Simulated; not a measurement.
An ordered 4-atom cell of Zn2SeS on the wurtzite lattice (P3m1), relaxed with r2SCAN, was run in a plane-wave code under altered settings. All numbers are computed, without spin polarisation but where a row says otherwise.

```
CELL_PARAMETERS angstrom
3.90302 0.00000 0.00000
-1.95151 3.38011 0.00000
0.00000 0.00000 6.41090
ATOMIC_POSITIONS crystal
S 0.66667 0.33333 0.00093
Se 0.33333 0.66667 0.49783
Zn 0.66667 0.33333 0.63684
Zn 0.33333 0.66667 0.11440
```

The base run's other keys:
```yaml
kpoints:
  mp_grid: { grid: [6, 6, 4] }
hamiltonian:
  xc: r2scan
scf:
  occupations: { method: fixed }
  n_extra_bands: 5
```

It takes 9 iterations with 2129 plane waves at 500 eV and 24 k points, and leaves a mean stress of -0.01 GPa. The gap over this mesh is 2.085 eV. It ran on 4 threads of Arm Neoverse N1, with other jobs on the host.

Outcomes, with energy and stress as changes against the base:
```tsv
setting	outcome	ΔF (meV/atom)	Δ mean stress (GPa)	gap on the mesh (eV)	iterations	wall time
scf.n_extra_bands: 1	converged	0.0	0.00	2.085	9	6.5 s
hamiltonian.dispersion: d4	converged	-115	-0.82	2.085	9	7.1 s
basis.ecutwfc: 250	converged, warned	+664	+1.06	2.165	9	3.2 s
scf.occupations: gaussian 0.5	converged	0.0	0.00	2.085	9	7 s
scf.mixing.preconditioner: kerker	converged	0.0	0.00	2.085	10	7.8 s
scf.occupations: tetrahedron	converged, warned	0.0	–	2.085	9	7.2 s
kpoints.mp_grid.grid: [4, 4, 4]	converged	+12.1	+0.17	2.080	9	4.6 s
scf.occupations: fermi_dirac 0.05	converged	0.0	0.00	2.085	9	7.1 s
scf.mixing.preconditioner: none	converged	0.0	0.00	2.085	7	6.5 s
accuracy: low	converged	+0.1	0.00	2.085	9	6.7 s
scf.eigensolver.kind: dense	refused	–	–	–	–	0.4 s
hamiltonian.xc: lda (cutoff then 420 eV)	converged	–	-3.66	1.284	8	2.8 s
basis.ecutwfc: 200	converged, warned	+4188	-0.20	2.299	9	2.4 s
basis.ecutwfc: -100	refused	–	–	–	–	0.17 s
```
A dash marks a value that wasn't obtained or can't be compared. Stress is positive in compression. The base took 7.1 s.

- hamiltonian.dispersion: d4. The free energy moves by -115 meV an atom, the mean stress by -0.82 GPa and the gap on the mesh by 0.000 eV (to 2.085). A pairwise correction adds to energy, forces and stress and leaves the bands alone.
- basis.ecutwfc: 250. 737 plane waves in place of 2129. The free energy moves by +664 meV an atom, the mean stress by +1.06 GPa and the gap on the mesh by +0.079 eV (to 2.165). The basis is too small: these are errors of the cutoff. Warned: cutoff below recommended.
- scf.occupations: tetrahedron. Energy, stress and gap stay within 1 meV an atom, 0.1 GPa and 0.005 eV of the base. Warned: band table not solved further, tetrahedron derivatives may miss energy slope.
- scf.eigensolver.kind: dense. It is rejected at once. Error: memory limit exceeded: the `scf loop` phase needs 3.73 GiB against the run's memory maximum of 3.60 GiB; largest carriers: dense eigenproblem matrices 1.65 GiB, dense eigenproblem work in flight 1.44 GiB, unmodelled-tail allowance 0.36 GiB, ion tables 0.09 GiB, projector tables 0.08 GiB […]
- hamiltonian.xc: lda. The cutoff follows the functional, from 500 to 420 eV. The mean stress moves by -3.66 GPa and the gap on the mesh by -0.801 eV (to 1.284). It's another functional on the same cell, so totals aren't comparable.
- basis.ecutwfc: 200. 549 plane waves in place of 2129. The free energy moves by +4188 meV an atom, the mean stress by -0.20 GPa and the gap on the mesh by +0.214 eV (to 2.299). The basis is too small: these are errors of the cutoff. Warned: cutoff below recommended.
- basis.ecutwfc: -100. The program doesn't start. Error: invalid value for `basis.ecutwfc`: must be finite and > 0; got -100 eV

Within 1 meV an atom, 0.1 GPa and 0.005 eV of the base stay: scf.n_extra_bands: 1; scf.occupations: gaussian 0.5; scf.mixing.preconditioner: kerker; scf.occupations: tetrahedron; scf.occupations: fermi_dirac 0.05; scf.mixing.preconditioner: none; accuracy: low.

The runs are scalar-relativistic, without spin-orbit coupling.
